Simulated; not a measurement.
Structures of Na₂Tl: which is lowest?

Plane-wave DFT with scalar-relativistic PAW potentials, cutoff 420 eV, Γ-centred meshes chosen by cell and gap, Gaussian smearing with energies taken to zero width. Every cell was relaxed (cell and atoms) in a run of its own, within the symmetry of its start. Functional: PBE.

Relaxed structures (starts from databases or built by putting these elements on another compound's sites):
A. P4/mmm, 3 atoms in the computed cell, a = 5.755 Å, c = 3.317 Å; sites (symmetry × multiplicity) Na mmm. × 2, Tl 4/mmm × 1; start: built
B. I4/mmm, 3 atoms in the computed cell, a = 4.065 Å, c = 11.028 Å; sites (symmetry × multiplicity) Na 4mm × 4, Tl 4/mmm × 2; start: built

Task: Rank them by energy. Could pressure change the order?

Result:
```tsv
structure	group	E − E(lowest) (meV/atom)	V (Å³/atom)	gap on mesh (eV)
B	I4/mmm	0.0	30.37	0.00
A	P4/mmm	58	36.62	0.00
```

B is lowest, 58 meV/atom under A. The lowest is also the densest of these, so pressure wouldn't bring one of the others in at first order. Other structures may lie lower than all of these, and vibrations aren't counted.

Spin-orbit coupling is left out, which matters for the bands of heavy elements. For Tl, Pb and Bi spin-orbit coupling shifts energies too.

Run times: of two timed runs behind this (PBE cell relaxation; inputs of 3 atoms), the shorter took 61 s of wall time and the longer 68 s, on one thread of Intel Xeon 6975P-C (Granite Rapids). Launch command: `dft run input.yaml --threads 1 --pin off --max-ram 2560MiB --backend cpu --events-out ev --progress --plain --runs-dir out`. The hosts were shared, so the times are rough. The program was a development build.
